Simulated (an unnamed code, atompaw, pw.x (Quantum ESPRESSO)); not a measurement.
**Equation-of-state test of one PAW (atompaw) potential (carbon)**

- Element: carbon
- Generator: atompaw 4.2.0.5
- Type: PAW
- Functional: PBEsol
- Relativity: scalar-relativistic
- Frozen core: [He]
- Valence charge: 4
- Reference configuration: 2s2 2p2
- Partial waves: 2s (bound): rc 1.35 bohr; 2s channel at 0.75 Ry: rc 1.35 bohr; 2p (bound): rc 3.00 bohr; 2p channel at 0.05 Ry: rc 3.00 bohr; 3d channel at 0.4 Ry: rc 2.90 bohr; 3d channel at -0.15 Ry: rc 3.00 bohr
- Local potential: troulliermartins scheme with l = 3 at -0.5 Ry, radius 2.95 bohr
- Core correction: smooth core density matched at 2.30 bohr
- Augmentation charge: besselshape compensation charge, radius 2.70 bohr; PAW radius 3.00 bohr; waves and projectors: custom rrkj gramschmidtortho

Crystal test: diamond C in pw.x 7.5, no spin, 13³ k-points, Fermi–Dirac smearing 0.01 Ry, cutoffs 40/400 Ry. The reference is all-electron LAPW (unnamed code) with the same functional, mesh and smearing; V0 and B0 come from Birch–Murnaghan fits to the pressures at five volumes. Errors are pseudo minus all-electron; Δ is the rms difference of the E(V) curves that follow from these fits, minima aligned, over ±6 % about the mean V0. Mesh and smearing are coarse, so the numbers serve the comparison and aren't converged zero-temperature values; the lattice is a test structure that the element need not adopt.

All-electron: a0 = 3.554 Å (V0 = 5.61 Å³/atom), B0 = 450.3 GPa.

Task: How far does the potential miss the all-electron equation of state?

Result: converged, but broken (pressure over 100 GPa off). The pressure does not cross zero within the volumes sampled, so no fit is given. The largest radius (3.00 bohr) exceeds half the bond length (1.45 bohr), so the spheres overlap, which is one possible source of error among others. A pressure error of this size marks a broken potential; the numbers have no physical meaning.

```json
{"V (Å³/atom)": "5.318", "P all-electron (GPa)": "26.60", "P pseudo (GPa)": "321.77"}
{"V (Å³/atom)": "5.458", "P all-electron (GPa)": "13.07", "P pseudo (GPa)": "289.77"}
{"V (Å³/atom)": "5.598", "P all-electron (GPa)": "1.03", "P pseudo (GPa)": "255.36"}
{"V (Å³/atom)": "5.738", "P all-electron (GPa)": "-9.69", "P pseudo (GPa)": "219.23"}
{"V (Å³/atom)": "5.878", "P all-electron (GPa)": "-19.23", "P pseudo (GPa)": "182.60"}
```

Task: At the middle volume, how do free energy and pressure move when the wave cutoff is lowered (ecutrho held at 400 Ry)?

Result:

| cutoff (Ry) | shift of F (meV/atom) | shift of P (GPa) |
| --- | --- | --- |
| 18 | +50.3 | -9.84 |
| 24 | +9.6 | -1.87 |
| 32 | +4.0 | -0.84 |

Input at the middle volume:

```
&control
  calculation='scf', prefix='x', pseudo_dir='./', outdir='./tmp', tstress=.true., disk_io='none'
/
&system
  ibrav=0, nat=2, ntyp=1, ecutwfc=40, ecutrho=400, nbnd=11,
  occupations='smearing', smearing='fd', degauss=0.01
/
&electrons
  conv_thr=1e-09, mixing_beta=0.4, electron_maxstep=70
/
ATOMIC_SPECIES
C 1.0 C.UPF
CELL_PARAMETERS angstrom
  0.00000000 1.77559657 1.77559657
  1.77559657 0.00000000 1.77559657
  1.77559657 1.77559657 0.00000000
ATOMIC_POSITIONS crystal
C 0.0000 0.0000 0.0000
C 0.2500 0.2500 0.2500
K_POINTS automatic
13 13 13 0 0 0
```

```bash
pw.x < C.scf.in > C.scf.out
```

Lines of the output:

```
Message from routine setup:
     using ibrav=0 with symmetry is DISCOURAGED, use correct ibrav instead
     lattice parameter (alat)  =       4.7452  a.u.
     unit-cell volume          =      75.5544 (a.u.)^3
     number of electrons       =         8.00
     number of Kohn-Sham states=           11
     kinetic-energy cutoff     =      40.0000  Ry
     charge density cutoff     =     400.0000  Ry
     scf convergence threshold =      1.0E-09
     Exchange-correlation= SLA PW PSX PSC
     number of k points=    84  Fermi-Dirac smearing, width (Ry)=  0.0100
     iteration #  1     ecut=    40.00 Ry     beta= 0.40
     total energy              =     -35.64501852 Ry
     estimated scf accuracy    <       0.18036841 Ry
     iteration #  2     ecut=    40.00 Ry     beta= 0.40
     total energy              =     -35.65565781 Ry
     estimated scf accuracy    <       0.04389122 Ry
     iteration #  3     ecut=    40.00 Ry     beta= 0.40
     total energy              =     -35.68205541 Ry
     estimated scf accuracy    <       0.00445991 Ry
     iteration #  4     ecut=    40.00 Ry     beta= 0.40
     total energy              =     -35.69746259 Ry
     estimated scf accuracy    <       0.00856968 Ry
     iteration #  5     ecut=    40.00 Ry     beta= 0.40
     total energy              =     -35.69865917 Ry
     estimated scf accuracy    <       0.00017948 Ry
     iteration #  6     ecut=    40.00 Ry     beta= 0.40
     total energy              =     -35.69871011 Ry
     estimated scf accuracy    <       0.00000746 Ry
     iteration #  7     ecut=    40.00 Ry     beta= 0.40
     total energy              =     -35.69871105 Ry
     estimated scf accuracy    <       0.00000069 Ry
     iteration #  8     ecut=    40.00 Ry     beta= 0.40
     total energy              =     -35.69871132 Ry
     estimated scf accuracy    <       0.00000003 Ry
     iteration #  9     ecut=    40.00 Ry     beta= 0.40
     the Fermi energy is    12.0890 ev
!    total energy              =     -35.69871133 Ry
     estimated scf accuracy    <          6.7E-10 Ry
     smearing contrib. (-TS)   =      -0.00278348 Ry
     The total energy is F=E-TS. E is the sum of the following terms:
     one-electron contribution =       9.30459364 Ry
     hartree contribution      =       2.24463267 Ry
     xc contribution           =      -7.18892065 Ry
     ewald contribution        =     -25.68665259 Ry
     one-center paw contrib.   =     -14.36958092 Ry
     convergence has been achieved in   9 iterations
          total   stress  (Ry/bohr**3)                   (kbar)     P=     2553.55
     Message from routine punch:
     Nothing written, as per user request (disk_io='none')
```

The run at the middle volume (84 k-points, 9 iterations) took about 5.6 s on one core of a shared host (AMD EPYC 9R45 96-Core Processor, 96 threads, 376 GiB, load 73).
